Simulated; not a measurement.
**CrBrO: two electronic states of one cell**

An SCF can end in more than one state. Here CrBrO, a cell strained and shaken away from equilibrium, is run from each state found earlier: which lies lowest, and what else changes?

All numbers below are computed with an electronic-structure code (DFT, PBE, plane waves, PAW).

### 1 The cell

Cell: a = 3.967 Å, b = 3.274 Å, c = 8.279 Å, α = 89.22°, β = 94.26°, γ = 89.17°. First neighbours, in Å: Cr1: 4 O at 1.86 to 2.23, 2 Br at 2.52 to 2.57; Cr2: 4 O at 1.91 to 2.13, 2 Br at 2.30 to 2.46; O3: 4 Cr at 1.94 to 2.13; O4: 4 Cr at 1.86 to 2.23; Br5: 2 Cr at 2.52 to 2.57; Br6: 2 Cr at 2.30 to 2.46.

The coordinates stand in the input below.

The states: A, Cr1 up, Cr2 up (collinear spin); B, Cr1 up, Cr2 down (collinear spin). Each run reads its own saved solution as saved_state.

### 2 State A: the run

File input.yaml:

```yaml
crystal:
  lattice:
    - [3.964424, 0.028974, -0.14491]
    - [0.024242, 3.273408, 0.022477]
    - [-0.313603, 0.058139, 8.27276]
  atoms:
    - { symbol: Cr, position: [0.225752, 0.25809, 0.094474], spin: 3.0 }
    - { symbol: Cr, position: [0.737428, 0.755208, 0.894734], spin: 3.0 }
    - { symbol: O, position: [0.27034, 0.730635, 0.954242] }
    - { symbol: O, position: [0.764888, 0.21367, 0.035805] }
    - { symbol: Br, position: [0.251725, 0.736434, 0.330177] }
    - { symbol: Br, position: [0.771801, 0.226998, 0.688218] }
kpoints:
  mp_grid: { grid: [5, 6, 2], shift: [0.0, 0.5, 0.0] }
magnetization:
  spin_polarized: true
scf:
  occupations: { method: fermi_dirac }
  lower_state_search: "off"
  max_iter: 200
hamiltonian:
  pseudopotentials: { kind: paw }
  xc: pbe
basis:
  ecutwfc: 420
  fft_grid_basis: typed
output:
  forces: true
  stress: true
  eigenvalues: true
  populations: true
  elf: true
  write_potential: true
  volumetric_format: npy
  dos:
    e_range: [-12, 8]
    de: 0.05
    projected: { site_lists: { Br: [Br], Cr: [Cr], O: [O] } }
checkpoint:
  read: saved_state
```

### 4 State B: the run

Changes to input.yaml since step 2:

```diff
@@ -7,3 +7,3 @@
     - { symbol: Cr, position: [0.225752, 0.25809, 0.094474], spin: 3.0 }
-    - { symbol: Cr, position: [0.737428, 0.755208, 0.894734], spin: 3.0 }
+    - { symbol: Cr, position: [0.737428, 0.755208, 0.894734], spin: -3.0 }
     - { symbol: O, position: [0.27034, 0.730635, 0.954242] }
```

(Steps that only read results are left out.)

Before running it: what results should come out? Wanted: for each run, free energy; largest site moment; size of the net moment; gap; pressure; largest force.

As calculated:

```
state  free energy (meV/atom)  largest site moment (μB)  size of the net moment (μB/cell)  gap (eV)  pressure (GPa)  largest force (eV/Å)  SCF cycles
    A                     7.7                      2.32                              6.00      0.48             4.0                  2.38           9
    B                     0.0                      2.25                              0.00      0.91             3.3                  2.01           9
```

State B lies lowest, 7.7 meV per atom under state A. The atoms are far from rest (forces to 2.4 eV/Å), so order and character hold for this geometry alone. At the same volume their pressures differ by 0.7 GPa. Every run converged, so convergence alone does not show that a state is the lowest.

Two timed runs behind this (inputs of 6 atoms) took 38 s of wall time each, on one thread (processor not recorded). The program was a development build.
